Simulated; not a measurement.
A relaxation computed with an electronic-structure code, from input to last step.

```yaml
crystal:
  lattice:
    - [3.7194967096, 2.1474524264, 6.2594808708]
    - [-3.7194967096, 2.1474524264, 6.2594808708]
    - [0.0, -4.294904853, 6.2594808708]
  atoms:
    - { symbol: Ba, position: [0.1775, 0.3225, 0.75] }
    - { symbol: Ba, position: [0.75, 0.1775, 0.3225] }
    - { symbol: Ba, position: [0.3225, 0.75, 0.1775] }
    - { symbol: Ba, position: [0.8225, 0.6775, 0.25] }
    - { symbol: Ba, position: [0.25, 0.8225, 0.6775] }
    - { symbol: Ba, position: [0.6775, 0.25, 0.8225] }
    - { symbol: In, position: [0.5, 0.5, 0.5] }
    - { symbol: In, position: [0.0, 0.0, 0.0] }
basis:
  ecutwfc: 420
kpoints:
  mp_grid: { grid: [3, 3, 3] }
hamiltonian:
  xc: pbe
scf:
  occupations: { method: gaussian, width: 0.1 }
  lower_state_search: "off"
output:
  forces: true
  stress: true
  eigenvalues: true
relax:
  adjacent_minimum: "off"
  f_tol: 0.04
  max_steps: 70
  cell: { stress_tol: 0.4 }
```

```bash
dft run input.yaml --threads 1 --pin off --max-ram 2560MiB --backend cpu --events-out ev --progress --plain --runs-dir out
```

These are results of DFT PBE, scalar-relativistic, plane waves, PAW, not measurements.

Of 12 frames 10 are shown, positions in Å and forces in eV/Å; the SCF threshold varies from step to step. Steps run on the plane waves of an earlier cell, with a Pulay correction in the pressure. The basis is chosen afresh for the last frame, the zero of the energies, and at times for earlier ones too; energy and pressure step there, also at an unchanged geometry. Here that happened at step 7 (-11 meV/atom, 0.4 GPa); the frames before carry an error of that size.

```xyz
8
Lattice="3.7195 2.1475 6.2595 -3.7195 2.1475 6.2595 0.0000 -4.2949 6.2595" Properties=species:S:1:pos:R:3:forces:R:3 pbc="T T T" step=1 free_energy_over_end_meV_per_atom=1964.61 pressure_GPa=26.03
Ba   -0.5393   -2.1475    7.8244   -1.9881    0.0000    0.0000
Ba    2.1294    0.6067    7.8244    0.9940   -1.7217    0.0000
Ba   -1.5901    1.5408    7.8244    0.9940    1.7217    0.0000
Ba    0.5393    2.1475   10.9541    1.9881    0.0000    0.0000
Ba   -2.1294   -0.6067   10.9541   -0.9940    1.7217    0.0000
Ba    1.5901   -1.5408   10.9541   -0.9940   -1.7217    0.0000
In    0.0000    0.0000    9.3892    0.0000    0.0000    0.0000
In    0.0000    0.0000    0.0000    0.0000    0.0000    0.0000
8
Lattice="3.8971 2.2500 6.5636 -3.8971 2.2500 6.5636 0.0000 -4.5000 6.5636" Properties=species:S:1:pos:R:3:forces:R:3 pbc="T T T" step=2 free_energy_over_end_meV_per_atom=1128.92 pressure_GPa=15.38
Ba   -0.6594   -2.2500    8.2045   -1.5024    0.0000    0.0000
Ba    2.2783    0.5539    8.2045    0.7512   -1.3011    0.0000
Ba   -1.6189    1.6961    8.2045    0.7512    1.3011    0.0000
Ba    0.6594    2.2500   11.4864    1.5024    0.0000    0.0000
Ba   -2.2783   -0.5539   11.4864   -0.7512    1.3011    0.0000
Ba    1.6189   -1.6961   11.4864   -0.7512   -1.3011    0.0000
In    0.0000    0.0000    9.8454    0.0000    0.0000    0.0000
In    0.0000    0.0000    0.0000    0.0000    0.0000    0.0000
8
Lattice="4.0785 2.3547 6.8400 -4.0785 2.3547 6.8400 0.0000 -4.7095 6.8400" Properties=species:S:1:pos:R:3:forces:R:3 pbc="T T T" step=3 free_energy_over_end_meV_per_atom=511.87 pressure_GPa=7.97
Ba   -0.8798   -2.3547    8.5499   -1.1107    0.0000    0.0000
Ba    2.4792    0.4154    8.5499    0.5554   -0.9619    0.0000
Ba   -1.5994    1.9393    8.5499    0.5554    0.9619    0.0000
Ba    0.8798    2.3547   11.9699    1.1107    0.0000    0.0000
Ba   -2.4792   -0.4154   11.9699   -0.5554    0.9619    0.0000
Ba    1.5994   -1.9393   11.9699   -0.5554   -0.9619    0.0000
In    0.0000    0.0000   10.2599    0.0000    0.0000    0.0000
In    0.0000    0.0000    0.0000    0.0000    0.0000    0.0000
8
Lattice="4.2923 2.4782 7.1676 -4.2923 2.4782 7.1676 0.0000 -4.9564 7.1676" Properties=species:S:1:pos:R:3:forces:R:3 pbc="T T T" step=5 free_energy_over_end_meV_per_atom=50.58 pressure_GPa=1.13
Ba   -1.3755   -2.4782    8.9595   -0.3638    0.0000    0.0000
Ba    2.8339    0.0479    8.9595    0.1819   -0.3151    0.0000
Ba   -1.4584    2.4303    8.9595    0.1819    0.3151    0.0000
Ba    1.3755    2.4782   12.5433    0.3638    0.0000    0.0000
Ba   -2.8339   -0.0479   12.5433   -0.1819    0.3151    0.0000
Ba    1.4584   -2.4303   12.5433   -0.1819   -0.3151    0.0000
In    0.0000    0.0000   10.7514    0.0000    0.0000    0.0000
In    0.0000    0.0000    0.0000    0.0000    0.0000    0.0000
8
Lattice="4.2906 2.4772 7.2443 -4.2906 2.4772 7.2443 0.0000 -4.9544 7.2443" Properties=species:S:1:pos:R:3:forces:R:3 pbc="T T T" step=6 free_energy_over_end_meV_per_atom=16.51 pressure_GPa=-0.02
Ba   -1.6012   -2.4772    9.0554    0.0083    0.0000    0.0000
Ba    2.9459   -0.1481    9.0554   -0.0042    0.0072    0.0000
Ba   -1.3447    2.6253    9.0554   -0.0042   -0.0072    0.0000
Ba    1.6012    2.4772   12.6775   -0.0083    0.0000    0.0000
Ba   -2.9459    0.1481   12.6775    0.0042   -0.0072    0.0000
Ba    1.3447   -2.6253   12.6775    0.0042    0.0072    0.0000
In    0.0000    0.0000   10.8665    0.0000    0.0000    0.0000
In    0.0000    0.0000    0.0000    0.0000    0.0000    0.0000
8
Lattice="4.2906 2.4772 7.2443 -4.2906 2.4772 7.2443 0.0000 -4.9544 7.2443" Properties=species:S:1:pos:R:3:forces:R:3 pbc="T T T" step=7 free_energy_over_end_meV_per_atom=5.62 pressure_GPa=0.35
Ba   -1.6012   -2.4772    9.0554    0.0099    0.0000    0.0000
Ba    2.9459   -0.1481    9.0554   -0.0050    0.0086    0.0000
Ba   -1.3447    2.6253    9.0554   -0.0050   -0.0086    0.0000
Ba    1.6012    2.4772   12.6775   -0.0099    0.0000    0.0000
Ba   -2.9459    0.1481   12.6775    0.0050   -0.0086    0.0000
Ba    1.3447   -2.6253   12.6775    0.0050    0.0086    0.0000
In    0.0000    0.0000   10.8665    0.0000    0.0000    0.0000
In    0.0000    0.0000    0.0000    0.0000    0.0000    0.0000
8
Lattice="4.3114 2.4892 7.2959 -4.3114 2.4892 7.2959 0.0000 -4.9784 7.2959" Properties=species:S:1:pos:R:3:forces:R:3 pbc="T T T" step=8 free_energy_over_end_meV_per_atom=3.77 pressure_GPa=0.23
Ba   -1.5833   -2.4892    9.1199   -0.0044    0.0000    0.0000
Ba    2.9473   -0.1266    9.1199    0.0022   -0.0038    0.0000
Ba   -1.3640    2.6158    9.1199    0.0022    0.0038    0.0000
Ba    1.5833    2.4892   12.7678    0.0044    0.0000    0.0000
Ba   -2.9473    0.1266   12.7678   -0.0022    0.0038    0.0000
Ba    1.3640   -2.6158   12.7678   -0.0022   -0.0038    0.0000
In    0.0000    0.0000   10.9438    0.0000    0.0000    0.0000
In    0.0000    0.0000    0.0000    0.0000    0.0000    0.0000
8
Lattice="4.3308 2.5004 7.4888 -4.3308 2.5004 7.4888 0.0000 -5.0008 7.4888" Properties=species:S:1:pos:R:3:forces:R:3 pbc="T T T" step=10 free_energy_over_end_meV_per_atom=1.78 pressure_GPa=-0.06
Ba   -1.5542   -2.5004    9.3610    0.0034    0.0000    0.0000
Ba    2.9425   -0.0958    9.3610   -0.0017    0.0029    0.0000
Ba   -1.3883    2.5962    9.3610   -0.0017   -0.0029    0.0000
Ba    1.5542    2.5004   13.1054   -0.0034    0.0000    0.0000
Ba   -2.9425    0.0958   13.1054    0.0017   -0.0029    0.0000
Ba    1.3883   -2.5962   13.1054    0.0017    0.0029    0.0000
In    0.0000    0.0000   11.2332    0.0000    0.0000    0.0000
In    0.0000    0.0000    0.0000    0.0000    0.0000    0.0000
8
Lattice="4.2818 2.4721 7.7940 -4.2818 2.4721 7.7940 0.0000 -4.9442 7.7940" Properties=species:S:1:pos:R:3:forces:R:3 pbc="T T T" step=11 free_energy_over_end_meV_per_atom=0.12 pressure_GPa=-0.12
Ba   -1.5061   -2.4721    9.7425    0.0008    0.0000    0.0000
Ba    2.8940   -0.0683    9.7425   -0.0004    0.0007    0.0000
Ba   -1.3878    2.5404    9.7425   -0.0004   -0.0007    0.0000
Ba    1.5061    2.4721   13.6395   -0.0008    0.0000    0.0000
Ba   -2.8940    0.0683   13.6395    0.0004   -0.0007    0.0000
Ba    1.3878   -2.5404   13.6395    0.0004    0.0007    0.0000
In    0.0000    0.0000   11.6910    0.0000    0.0000    0.0000
In    0.0000    0.0000    0.0000    0.0000    0.0000    0.0000
8
Lattice="4.2818 2.4721 7.7940 -4.2818 2.4721 7.7940 0.0000 -4.9442 7.7940" Properties=species:S:1:pos:R:3:forces:R:3 pbc="T T T" step=12 free_energy_over_end_meV_per_atom=0.00 pressure_GPa=-0.12
Ba   -1.5061   -2.4721    9.7425    0.0008    0.0000    0.0000
Ba    2.8940   -0.0683    9.7425   -0.0004    0.0007    0.0000
Ba   -1.3878    2.5404    9.7425   -0.0004   -0.0007    0.0000
Ba    1.5061    2.4721   13.6395   -0.0008    0.0000    0.0000
Ba   -2.8940    0.0683   13.6395    0.0004   -0.0007    0.0000
Ba    1.3878   -2.5404   13.6395    0.0004    0.0007    0.0000
In    0.0000    0.0000   11.6910    0.0000    0.0000    0.0000
In    0.0000    0.0000    0.0000    0.0000    0.0000    0.0000
```

The start puts this composition into another compound's structure type, which needn't suit it. The cell swells from 37.5 to 61.9 Å³ an atom, so the end can be far from any stable crystal. At the end the space group is R-3c (tolerance 0.05 Å).

The run took 75 s on 1 thread of Intel(R) Xeon(R) 6975P-C (Granite Rapids), with other jobs on the host, peak memory 0.74 GiB.

The k mesh is coarse.